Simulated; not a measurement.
The cell is La₂Sc₄O₉ on the sites of the B-type structure (relaxed group C2/m); cell and atoms were relaxed with r2SCAN. It is monoclinic, C2/m (No. 12); conventional cell a = 14.509 Å, b = 3.311 Å, c = 8.521 Å, β = 104.4°, 13.22 Å³ an atom. Sc is surrounded by 6 O at 2.03–2.40 Å; Sc is surrounded by 6 O at 2.03–2.36 Å; La is surrounded by 7 O at 2.35–2.80 Å; O is surrounded by 3 Sc at 2.08–2.40 Å and 2 La at 2.46 Å; O is surrounded by 1 Sc at 2.03 Å and 3 La at 2.35–2.44 Å; O is surrounded by 2 Sc at 2.03 Å and 1 La at 2.36 Å; O is surrounded by 4 Sc at 2.12–2.15 Å; O is surrounded by 4 Sc at 2.36 Å and 2 La at 2.80 Å.

```xyz
15
Lattice="7.2512 -1.6554 -0.2254 7.2512 1.6554 -0.2254 -1.8554 0.0000 8.3164" Properties=species:S:1:pos:R:3 pbc="T T T"
Sc    7.9836    0.0000    3.8509
Sc    4.6635    0.0000    4.0146
Sc   -1.1260    0.0000    6.7932
La    9.7846    0.0000    0.9700
La    2.8625    0.0000    6.8955
Sc   13.7731    0.0000    1.0723
O     1.1644    0.0000    2.3902
O    12.0354    0.0000    0.0258
O    11.1715    0.0000    2.8772
O     6.2360    0.0000    2.5909
O     6.4111    0.0000    5.2746
O     7.2512    0.0000   -0.2254
O     0.6117    0.0000    7.8397
O     1.4756    0.0000    4.9883
O    11.4827    0.0000    5.4753
```

The questions ask for values computed with a plane-wave code on this geometry. No magnetic order and no zero-point or thermal motion; the cell was built from a prototype and may be hypothetical.

Given (8×8×4 mesh): The PBE gap is indirect, 3.28 eV (Γ–C (0.30 of the way from Γ) to Y₂), below the direct gap of 3.43 eV at Y₂.

Task: How does the gap change from PBE to PBE+SOC (8×8×4)?

Result: With PBE+SOC the valence top lies at Γ–C (0.28 of the way from Γ) and the conduction bottom at Y₂, 3.28 eV higher; the smallest vertical gap, at Y₂, is 3.43 eV. The gap differs by 0.00 eV from PBE's.

Task: Estimate the gap with r2SCAN on 8×8×4.

Result: With r2SCAN the valence top lies at Γ–C (0.28 of the way from Γ) and the conduction bottom at Y₂, 3.74 eV higher; the smallest vertical gap, at Y₂, is 3.89 eV. The gap differs by +0.46 eV from PBE's.

Task: How does the gap change from PBE to HSE06 (4×4×2)?

Result: HSE06 gives an indirect gap of 4.80 eV, from Γ–C (0.28 of the way from Γ) to Y₂; the least direct gap is 5.00 eV at Y₂. The gap differs by +1.52 eV from PBE's.

Task: How does the gap change from PBE to PBE0 (4×4×2)?

Result: With PBE0 the valence top lies at Γ–C (0.28 of the way from Γ) and the conduction bottom at Y₂, 5.56 eV higher; the smallest vertical gap, at Y₂, is 5.76 eV. The gap differs by +2.28 eV from PBE's.

Task: How strongly does the crystal screen a field with clamped ions (r2SCAN)?

Result: ε∞: a tensor with principal values 4.30, 4.59, 4.61. Born charges, averaged over directions: Sc +3.69 to +3.89, La +4.14, O -2.73 to -2.49 e. The program notes that the ground state's band table doesn't vouch for all the bands that the response reads.

Task: What do these levels agree on?

Result: r2SCAN covers 30 % of the step from PBE to HSE06. Spin-orbit coupling moves the least or the direct gap by up to 0.01 eV, so it can be left out where a tenth of an eV counts. Among these functionals the gap stays indirect.

Only the levels marked +SOC include spin-orbit coupling.

Where an edge lies off the special points, it is a point of the mesh or the k point where a search put PBE's edge or least direct gap, reused for the other functionals, whose own edges may lie a little apart; PBE's own value is read along its path and can be a few hundredths of an eV high.

The meshes of the hybrids are coarse, so their gaps aren't converged to the digits shown.

Timing: 8 timed runs behind this (inputs of 15 atoms) took 24 s to 3.9 min of wall time each (median 1.7 min), on one NVIDIA H100 GPU, with 2 threads of AMD EPYC 7R13 (Zen 3). For example: r2SCAN single point, 24 s; PBE band structure, 46 s; PBE relaxation, 99 s; PBE0 single point, 1.7 min; r2SCAN relaxation, 1.9 min; HSE06 single point, 2 min. This isn't a like-for-like benchmark. The hosts were shared, so the times are rough. The program was a development build.
